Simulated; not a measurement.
All numbers below come from DFT PBE, scalar-relativistic, plane waves, PAW. Settings: cutoff 420 eV, Γ-centred meshes spaced at most about 0.3 Å⁻¹ (2π included), Gaussian smearing. No spin polarisation.

All energies are static (0 K, no zero-point motion).

Two forms of Si₃Ge₂C₅ were relaxed alike.

1.

```cif
data_structure
_symmetry_space_group_name_H-M 'P3m1'
_symmetry_Int_Tables_number 156
_cell_length_a 3.1588
_cell_length_b 3.1588
_cell_length_c 12.9323
_cell_angle_alpha 90.000
_cell_angle_beta 90.000
_cell_angle_gamma 120.000
_cell_volume 111.75
loop_
_atom_site_label
_atom_site_type_symbol
_atom_site_symmetry_multiplicity
_atom_site_Wyckoff_symbol
_atom_site_fract_x
_atom_site_fract_y
_atom_site_fract_z
_atom_site_occupancy
Si1 Si 1 a 0.00000 0.00000 0.80081 1
Si2 Si 1 b 0.33333 0.66667 0.99563 1
Si3 Si 1 b 0.33333 0.66667 0.60528 1
Ge1 Ge 1 a 0.00000 0.00000 0.40274 1
Ge2 Ge 1 c 0.66667 0.33333 0.19551 1
C1 C 1 a 0.00000 0.00000 0.94835 1
C2 C 1 c 0.66667 0.33333 0.34929 1
C3 C 1 b 0.33333 0.66667 0.14144 1
C4 C 1 a 0.00000 0.00000 0.55810 1
C5 C 1 b 0.33333 0.66667 0.75284 1
```

2.

```cif
data_structure
_symmetry_space_group_name_H-M 'P3m1'
_symmetry_Int_Tables_number 156
_cell_length_a 3.1590
_cell_length_b 3.1590
_cell_length_c 12.9292
_cell_angle_alpha 90.000
_cell_angle_beta 90.000
_cell_angle_gamma 120.000
_cell_volume 111.74
loop_
_atom_site_label
_atom_site_type_symbol
_atom_site_symmetry_multiplicity
_atom_site_Wyckoff_symbol
_atom_site_fract_x
_atom_site_fract_y
_atom_site_fract_z
_atom_site_occupancy
Si1 Si 1 a 0.00000 0.00000 0.80562 1
Si2 Si 1 b 0.33333 0.66667 0.00081 1
Si3 Si 1 c 0.66667 0.33333 0.19543 1
Ge1 Ge 1 a 0.00000 0.00000 0.39534 1
Ge2 Ge 1 b 0.33333 0.66667 0.60285 1
C1 C 1 a 0.00000 0.00000 0.95322 1
C2 C 1 c 0.66667 0.33333 0.34130 1
C3 C 1 b 0.33333 0.66667 0.14792 1
C4 C 1 a 0.00000 0.00000 0.54907 1
C5 C 1 b 0.33333 0.66667 0.75843 1
```

Question: Which arrangement of the elements on these sites is preferred, and by what margin?

Answer: They are level within the accuracy (1 meV/atom apart, with cell 2 the lower in these runs). The two share one framework of sites and differ in which element sits where. Cell 1 has space group P3m1 (No. 156), 11.2 Å³/atom and a gap of 1.84 eV on its mesh; cell 2 has space group P3m1 (No. 156), 11.2 Å³/atom and a gap of 1.70 eV. Counting C atoms around Ge and Si (those within 1.25 times the shortest such distance or 1.15 times the sum of covalent radii, 1.27 where that leaves under three), cell 1 and cell 2 both have Si 4, Ge 4. Even the lower one lies +0.07 eV/atom against the reference forms of the elements (uncorrected), so neither is stable at this level. In cell 1, around Si on its first site lie 4 C at 1.91–1.93 Å; Ge on its first site is surrounded by 4 C at 1.95–2.01 Å; C on its first site has 4 Si at 1.91–1.92 Å; 7 more sites not described. In cell 2, Si on its first site is surrounded by 4 C at 1.91–1.92 Å; around Ge on its first site lie 4 C at 1.95–1.99 Å; C on its first site is surrounded by 4 Si at 1.91–1.92 Å; 7 more sites not described. Both come from invented guesses.

Kohn–Sham gaps at this level usually fall short of measured ones. Cells relaxed within their symmetry can be saddle points.
